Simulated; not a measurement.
All numbers below come from an electronic-structure code, DFT PBE, scalar-relativistic, plane waves, PAW. Settings: cutoff 420 eV, Γ-centred meshes spaced at most about 0.3 Å⁻¹, and about 0.25 Å⁻¹ or finer for metals (2π included), Gaussian smearing. No spin polarisation.

Each guess is relaxed in cell and atoms at zero pressure, on a coarse mesh first where it starts far from rest and then on a converged one. The steps can't lower the symmetry of the start, but it can rise. Energies are static (0 K, no zero-point motion).

Two unrelaxed guesses for GaS2:

A.

```xyz
6
Lattice="3.5641 2.0578 3.5384 -3.5641 2.0578 3.5384 0.0000 -4.1155 3.5384" Properties=species:S:1:pos:R:3 pbc="T T T"
Ga    0.0000    0.0000    7.0782
Ga    0.0000    0.0000    3.5370
S     0.0000    0.0000    5.3076
S     0.0000    2.0578    3.5384
S    -1.7821   -1.0289    3.5384
S     1.7821   -1.0289    3.5384
```

B.

```xyz
3
Lattice="3.1033 0.0000 0.0000 0.0000 3.1033 0.0000 0.0000 0.0000 6.4029" Properties=species:S:1:pos:R:3 pbc="T T T"
Ga    0.0000    0.0000    0.0000
S     1.5517    1.5517    1.8889
S     1.5517    1.5517    4.5140
```

**Question.** Which guess leads to the lower structure, and by how much?

**Answer.** B ends lower, by 211 meV/atom. A: R-3m at 26.0 Å³/atom → Fd-3m (beta-cristobalite type) at 46.8 Å³/atom; B: P4/mmm at 20.6 Å³/atom → P4/mmm at 21.5 Å³/atom. Counting S atoms around Ga (those within 1.25 times the shortest such distance or 1.15 times the sum of covalent radii, 1.27 where that leaves under three; the shortest distance is added where it exceeds 1.18 times the sum of covalent radii), the end of A has Ga 4 and the end of B has Ga 8 from 2.9 Å. The end of B holds S–S pairs (shortest 2.01 Å); in the end of A the shortest S–S distance is 3.68 Å. End of A. Conventional cell: a = 10.395 Å. Ga is surrounded by 4 S at 2.25 Å; S is surrounded by 2 Ga at 2.25 Å. End of B. Conventional cell: a = 3.644 Å, c = 4.852 Å. Ga is surrounded by 8 S at 2.94 Å; S is surrounded by 1 S at 2.01 Å, 1 S at 2.84 Å and 4 Ga at 2.94 Å.

Ends held by symmetry can be saddle points. Neither end is the lowest form computed: that has space group P-3m1 (No. 164) and lies 184 meV/atom below the better end. Even the lowest of the cells shown lies +0.03 eV/atom against the elements. In P4/mmm an odd number of electrons in the primitive cell allows no gap without spin; a larger cell or a magnetic state could open one. Some candidate types were left out of the draw beforehand, so a known form may be missing.
